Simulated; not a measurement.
YAl3N4, ordered on the wurtzite lattice (Pm) with 8 atoms a cell, relaxed with r2SCAN. It is monoclinic, Pm (No. 6); conventional cell a = 5.161 Å, b = 3.260 Å, c = 5.772 Å, β = 90.9°, 12.14 Å³ an atom. Al has 4 N at 1.89–2.00 Å; Al has 4 N at 1.85–1.99 Å; Al has 4 N at 1.82–1.94 Å; Y has 4 N at 2.13–2.31 Å; N has 3 Al at 1.89–1.91 Å and 1 Y at 2.22 Å; N has 2 Al at 1.82–1.85 Å and 2 Y at 2.13 Å; N has 4 Al at 1.94–1.99 Å; N has 3 Al at 1.97–2.00 Å and 1 Y at 2.31 Å.

```
CELL_PARAMETERS angstrom
5.16041 0.00000 0.04350
0.00000 3.26026 0.00000
0.04625 0.00000 5.77177
ATOMIC_POSITIONS crystal
Al 0.00130 0.00000 0.67746
Al 0.99670 0.50000 0.15327
Al 0.51045 0.50000 0.83568
Y 0.51409 0.00000 0.33764
N 0.63627 0.00000 0.70420
N 0.64033 0.50000 0.12777
N 0.13392 0.50000 0.82936
N 0.06694 0.00000 0.33462
```

4 runs of a PAW code on this cell differ in the functional (and in the settings that go with it). Levels are in eV from each run's valence top; v1 is the last filled band, c1 the first empty one.

Run A, mean stress -0.8 GPa (compression positive):
```tsv
point	v2	v1	c1	c2
Γ	-1.10	-0.77	3.49	4.82
Z	-1.25	-0.43	4.64	5.33
D	-1.09	-0.26	4.26	5.28
B	-0.80	-0.58	4.98	5.25
A	-0.67	-0.61	4.85	6.02
E	-1.49	0.00	5.00	5.19
```

Run B, mean stress +3.3 GPa (compression positive):
```tsv
point	v2	v1	c1	c2
Γ	-1.07	-0.76	2.29	3.53
Z	-1.23	-0.41	3.40	4.05
D	-1.00	-0.25	3.02	4.05
B	-0.79	-0.56	3.70	3.98
A	-0.65	-0.60	3.62	4.65
E	-1.45	0.00	3.79	3.94
```

Run C, mean stress 0.0 GPa (compression positive):
```tsv
point	v2	v1	c1	c2
Γ	-1.11	-0.81	2.77	4.06
Z	-1.26	-0.42	3.85	4.53
D	-1.05	-0.25	3.48	4.50
B	-0.83	-0.58	4.16	4.45
A	-0.68	-0.63	4.05	5.18
E	-1.49	0.00	4.26	4.50
```

Run D, mean stress -0.8 GPa (compression positive):
```tsv
point	v2	v1	c1	c2
Γ	-1.10	-0.76	4.21	5.57
Z	-1.25	-0.42	5.39	6.07
D	-1.09	-0.26	5.01	6.02
B	-0.80	-0.57	5.74	6.00
A	-0.67	-0.60	5.60	6.79
E	-1.49	0.00	5.75	5.93
```

Task: Match the runs to PBE, r2SCAN, HSE06, PBE0.

Result: A is HSE06, B is PBE, C is r2SCAN, D is PBE0. In order of the gap: PBE 2.29, r2SCAN 2.77, HSE06 3.49, PBE0 4.21 eV. The stress vanishes for r2SCAN, which relaxed the cell.

Values at 0 K without nuclear motion; spin polarisation is off, and the phase may be a hypothetical one.

The program warns that its thresholds are loose for a hybrid's stress.

The meshes of the hybrids are coarse, so their gaps aren't converged to the digits shown.

Wall times with 8 atoms in the input: PBE band structure, 9.2 s; r2SCAN single point, 14 s; PBE relaxation, 35 s; r2SCAN relaxation, 39 s; HSE06 single point, 96 s; PBE0 single point, 2 min. They ran on 4 threads of Arm Neoverse V1. Launch command: `dft run input.yaml --threads 4 --pin off --max-ram 6451MiB --backend cpu --events-out ev --progress --plain --runs-dir out`. Each time covers all that its run computed. The hosts were shared with other jobs. The program was a development build.
